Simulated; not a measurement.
# How the conductance of Co/BN/Ni changes with thickness, part 2 of 10

Aim: the conductance of Co/BN/Ni junctions as the barrier thickens. The lower electrode is Co hcp(0001), the upper one Ni fcc(111); the barrier is BN zinc blende(111) (whole bilayers). In the first transport cell, after relaxation, the nearest pair of electrode and barrier is Co–N at 1.95 Å, along the normal, at the lower face and Ni–B at 2.40 Å, at a slant, at the upper one. All share a net of side 2.528 Å, which strains the lower electrode by +1.5 %, the upper one by +1.6 % and the barrier by -1.5 %, against typed lattice constants near PBE's. The first steps treat the bulk electrodes alone.

PBE DFT, plane waves, PAW files (the session's first sound run).

So far: The structure; The strained electrode, 2 atoms, electrode Co hcp(0001).

## (3) The strained electrode, 3 atoms, electrode Ni fcc(111)

System of this step: Ni. It takes space group R-3m (No. 166, trigonal). The conventional cell has a = 2.528 Å, b = 2.528 Å, c = 6.030 Å, α = 90.00°, β = 90.00°, γ = 120.00°. Ni has 12 Ni at 2.48 to 2.53 Å nearest.

The electrode is held to the junction's net and relaxed along the normal; its spacing is used for the ideal lead layers.

The input, input.yaml:

```yaml
crystal:
  lattice:
    - [2.528, 0.0, 0.0]
    - [-1.264, 2.1893122208, 0.0]
    - [0.0, 0.0, 6.0299749837]
  atoms:
    - { symbol: Ni, position: [0.0, 0.0, 0.0], spin: 0.7 }
    - { symbol: Ni, position: [0.3333333333, 0.6666666667, 0.3333333333], spin: 0.7 }
    - { symbol: Ni, position: [0.6666666667, 0.3333333333, 0.6666666667], spin: 0.7 }
magnetization:
  spin_polarized: true
kpoints:
  mp_grid: { grid: [18, 18, 5] }
scf:
  occupations: { method: fermi_dirac, width: 0.1 }
  max_iter: 150
hamiltonian:
  xc: pbe
relax:
  f_tol: 0.01
  max_steps: 40
  cell: { fix: [a, b, angles] }
```

On the command line:

```console
$ dft run input.yaml --threads 4 --pin off --max-ram 12288MiB --backend cpu --events-out ev --progress --plain --runs-dir out
```

Numbers of over 12 decimals in the logs are rounded to 6 here.

The program printed:

```text
[...]
Crystal: 3 atoms, lattice volume = 33.373 Å³
Basis set: ecut = 420 eV, 639 PW (Γ), exchange–correlation on 36×36×90 points (8 copies of the dense FFT grid, shifted against one another)
Bands: 34, of which v1, the nominal top of the filled ones, is band 27 counted from 1 (26 counted from 0)
Symmetry: 36 space group operations
[...]
k-points: 165 of 1620
[...]
Starting moments: Σ|m| = 2.1 μB on 3 of 3 sites
[...]
SCF iter   1: F=—  HF=-17516.815071 eV  |F-HF|=—  |Δ(HF+E_count)|=         —  Δρ=6.30e-2 (↑1.63e-2 ↓6.30e-2)  dr2=1.25e0  dr2_m=1.78e-1  M=2.190 μB ∫|m|=2.311 μB  β_m=0.30  ethr=2.31e-3  ⟨swp⟩=1.0  Hψ=49855  notcnv=0
[...]
spin=Collinear: Kerker preconditioning applied to the charge; magnetization (m = ρ↑ − ρ↓) channel mixes plain (no charge-response kernel on spin).
SCF iter   2: F=—  HF=-17516.783458 eV  |F-HF|=—  |Δ(HF+E_count)|=   3.16e-2  Δρ=2.58e-2 (↑2.58e-2 ↓1.56e-2)  dr2=4.19e-2  dr2_m=9.46e-2  M=2.157 μB ∫|m|=2.313 μB  β_m=0.31  ethr=2.31e-3  ⟨swp⟩=2.0  Hψ=17349  notcnv=0
[...]
SCF iter  12: F=-17519.225646 eV  HF=-17519.225646 eV  |F-HF|=2.70e-9  |Δ(HF+E_count)|=   1.38e-9  Δρ=3.00e-6 (↑1.45e-6 ↓3.00e-6)  dr2=3.26e-9  dr2_m=2.34e-10  M=1.889 μB ∫|m|=2.161 μB  ethr=4.92e-11  ⟨swp⟩=2.2  Hψ=38845  notcnv=0
SCF 1 converged in 12 iterations: F = -17519.225646 eV  dr2 = 3.26e-9
[...]
relax step   1: F+E_penalty+E_count = -17519.22564562 eV  Δ(F+E_penalty+E_count) = +0.000e0 eV  max|allowed force component| = 2.193e-27 eV/Å  Δτ_max = 0.0000 Å  P = -3.529 GPa  Ω = 33.373 Å³  fix = [a, b, alpha, beta, gamma]  reactions: a -5.687, b -5.687 GPa  (12 SCF iters, dr2 threshold 1.00e-7 eV, accepted)
Crystal: 3 atoms, lattice volume = 33.406 Å³
[...]
SCF iter   6: F=-17519.225758 eV  HF=-17519.225758 eV  |F-HF|=4.15e-9  |Δ(HF+E_count)|=   3.68e-7  Δρ=8.16e-6 (↑2.54e-6 ↓8.16e-6)  dr2=6.52e-9  dr2_m=3.69e-9  M=1.890 μB ∫|m|=2.162 μB  ethr=3.16e-10  ⟨swp⟩=3.0  Hψ=40980  notcnv=0
SCF 2 converged in 6 iterations: F = -17519.225758 eV  dr2 = 6.52e-9
relax step   2: F+E_penalty+E_count = -17519.22575804 eV  Δ(F+E_penalty+E_count) = -1.124e-4 eV  max|allowed force component| = 3.987e-28 eV/Å  Δτ_max = 0.0000 Å  P = -3.712 GPa  Ω = 33.406 Å³  energy of the carried Pulay correction = -1.144e-5 eV  fix = [a, b, alpha, beta, gamma]  reactions: a -5.787, b -5.787 GPa  (6 SCF iters, dr2 threshold 3.00e-7 eV, accepted)
Crystal: 3 atoms, lattice volume = 33.446 Å³
[...]
SCF iter   6: F=-17519.225799 eV  HF=-17519.225799 eV  |F-HF|=6.04e-9  |Δ(HF+E_count)|=   5.64e-7  Δρ=1.02e-5 (↑2.78e-6 ↓1.02e-5)  dr2=8.93e-9  dr2_m=5.86e-9  M=1.891 μB ∫|m|=2.164 μB  ethr=5.09e-10  ⟨swp⟩=3.0  Hψ=41617  notcnv=0
SCF 3 converged in 6 iterations: F = -17519.225799 eV  dr2 = 8.93e-9
relax step   3: F+E_penalty+E_count = -17519.22579911 eV  Δ(F+E_penalty+E_count) = -4.107e-5 eV  max|allowed force component| = 4.766e-26 eV/Å  Δτ_max = 0.0000 Å  P = -3.939 GPa  Ω = 33.446 Å³  energy of the carried Pulay correction = -2.565e-5 eV  fix = [a, b, alpha, beta, gamma]  reactions: a -5.910, b -5.910 GPa  (6 SCF iters, dr2 threshold 3.00e-7 eV, accepted)
[...]
SCF iter   7: F=-17519.225826 eV  HF=-17519.225826 eV  |F-HF|=3.64e-12  |Δ(HF+E_count)|=  3.64e-12  Δρ=5.06e-8 (↑1.53e-8 ↓5.06e-8)  dr2=6.84e-13  dr2_m=1.90e-13  M=1.891 μB ∫|m|=2.164 μB  ethr=1.00e-12  ⟨swp⟩=3.7  Hψ=44781  notcnv=0
SCF 4 converged in 7 iterations: F = -17519.225826 eV  dr2 = 6.84e-13
relax step   4: F+E_penalty+E_count = -17519.22582605 eV  Δ(F+E_penalty+E_count) = -2.694e-5 eV  max|allowed force component| = 8.929e-29 eV/Å  Δτ_max = 0.0000 Å  P = -3.941 GPa  Ω = 33.446 Å³  fix = [a, b, alpha, beta, gamma]  reactions: a -5.911, b -5.911 GPa  stress off target by 7.35e-6 GPa on what of the cell is left free  SCF on the basis re-selected at this cell (its energy is not comparable with the rows above)  (7 SCF iters)
[...]
SCF converged after 7 iterations
Magnetization: 1.8913 μB (27.9456 up, 26.0544 down)
Absolute magnetization: 2.1664 μB (∫|ρ↑−ρ↓|, with the PAW one-centre terms)
[...]
Per-site moments (μB) at R_I (Å): [(0.669945, 1.026118), (0.669945, 1.026118), (0.669945, 1.026118)]
Free energy (F): -17519.225826 eV
[...]
Internal energy: -17519.062446 eV  (E = F + TS)
E sigma→0 (E₀):  -17519.144136 eV
Entropy (-TS):   -0.163380 eV (-54.460 meV/atom)
Fermi energy:    17.626277 eV
[...]
--- Stress (GPa, compression-positive) ---
       -5.910889       0.000000       0.000000
        0.000000      -5.910889      -0.000000
       -0.000000      -0.000000       0.000007
  P = ⅓ Tr σ = -3.9406 GPa (-39.406 kbar)
--- Relaxed structure (3 steps of the walk, 3 accepted, 1 SCFs on fresh bases) ---
[...]
cell:  # Å, volume = 33.4461 Å³
    - [2.528000, 0, 0]
    - [-1.264000, 2.189312, 0]
    - [0, 0, 6.043108]
  atoms:
    - { symbol: Ni, position: [0, 0, 0] }
    - { symbol: Ni, position: [0.333333, 0.666667, 0.333333] }
    - { symbol: Ni, position: [0.666667, 0.333333, 0.666667] }
```

Elapsed: 13 s, on 4 threads of Intel Xeon 6975P-C (Granite Rapids), shared host; peak memory 0.69 GiB.

Relaxation path:

```
step  energy less that of the first step (eV)  largest force component (eV/Å)  pressure (GPa)  volume (Å³)
   1                                   0.0000                          0.0000           -3.53        33.37
   2                                  -0.0001                          0.0000           -3.71        33.41
   3                                  -0.0002                          0.0000           -3.94        33.45
  4*                                  -0.0002                          0.0000           -3.94        33.45
```

Relaxation steps marked * repeat the geometry before them on a plane-wave basis chosen anew for their cell, so energy and pressure can jump there.

The run keeps the 36 symmetry operations that it works with, so distortions that break them were not tested.

```
conventional cell, symmetrised  before  after  change
                         a (Å)   2.528  2.528  +0.0 %
                         b (Å)   2.528  2.528  +0.0 %
                         c (Å)   6.030  6.043  +0.2 %
              volume (Å³/atom)   11.12  11.15  +0.2 %
```

Final coordinates:

```
Ni
1.0
     2.52800    0.00000    0.00000
    -1.26400    2.18931    0.00000
     0.00000    0.00000    6.04311
Ni
3
Direct
  0.00000 0.00000 0.00000
  0.33333 0.66667 0.33333
  0.66667 0.33333 0.66667
```

This step gave:

| Quantity | Value |
| --- | --- |
| free energy | -17519.2258 eV |
| Fermi energy | 17.63 eV |
| magnetization | 1.891 μB |
| absolute magnetization | 2.166 μB |
| pressure | -3.941 GPa |

The cell grew by 0.2 % in volume.

[end of part 2 of 10]

[Logs are printed without paths, hosts, clocks, repeated set-up lines and the standing remarks that a program may print on its own settings, such as how far it seeks lower states.]

[Hosts, paths, dates, database ids (printed as entryN), source tags and the programs' standing remarks are cut or masked in the printed files.]
